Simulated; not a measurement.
# MgTe: a single-point run

Aim: a sound single-point run of MgTe. The structure is shown as the input types it. The cell is built on a prototype (h-MgO type) and needn't be the phase found in nature.

Computed with an electronic-structure code (density functional or hybrid calculation with the settings of its input, plane waves (as first typed), unless a step's input says otherwise).

2 further runs of the same task are left out: 1 for a known fault of the program, 1 that didn't finish.

## (1) The structure to begin with

It takes space group P6_3/mmc (No. 194, hexagonal). The conventional cell has a = 4.868 Å, b = 4.868 Å, c = 6.203 Å, α = 90.00°, β = 90.00°, γ = 120.00°. Around Mg (site symmetry -6m2) lie 5 Te at 2.81 to 3.10 Å. Te (site symmetry -6m2) is surrounded by 5 Mg at 2.81 to 3.10 Å.

Structure file:

```
CELL_PARAMETERS angstrom
4.86760 0.00000 0.00000
-2.43380 4.21546 0.00000
0.00000 0.00000 6.20265
ATOMIC_POSITIONS crystal
Mg 0.33333 0.66667 0.25000
Mg 0.66667 0.33333 0.75000
Te 0.66667 0.33333 0.25000
Te 0.33333 0.66667 0.75000
```

## (2) Input and run

input.yaml reads:

```yaml
crystal:
  lattice:
    - [4.8675980137, 0.0, 0.0]
    - [-2.4337990069, 4.2154635353, 0.0]
    - [0.0, 0.0, 6.2026542666]
  atoms:
    - { symbol: Mg, position: [0.3333333333, 0.6666666667, 0.25] }
    - { symbol: Mg, position: [0.6666666667, 0.3333333333, 0.75] }
    - { symbol: Te, position: [0.6666666667, 0.3333333333, 0.25] }
    - { symbol: Te, position: [0.3333333333, 0.6666666667, 0.75] }
kpoints:
  mp_grid: { grid: [6, 6, 2] }
hamiltonian:
  xc: hse06
scf:
  occupations: { method: fixed }
  n_extra_bands: 5
  max_iter: 89
output:
  forces: true
  stress: true
  eigenvalues: true
basis:
  ecutwfc: 160
```

On the command line:

```
$ dft run input.yaml --threads 4 --pin off --max-ram 3686MiB --backend cpu --events-out ev --progress --plain --runs-dir out
```

**Question.** How will this run end, and is anything wrong with its input?

This run ends as converged, with warnings (cutoff below recommended, stress exchange threshold loose, stress scf threshold loose). Its log warns: «basis.ecutwfc = 160 eV is below the records' recommended 420 eV ...»

The suspect setting: basis.ecutwfc is 160. The cutoff lies far under what these potentials need. The potentials' recommended cutoff is 420 eV.

The test: delete basis.ecutwfc (the default then holds).

Of two timed runs behind this (inputs of 4 atoms), the shorter needed 9.1 s of wall time and the longer 29 s, on 4 threads (processor not recorded). Among them: HSE06 single point, 29 s. The program was a development build.
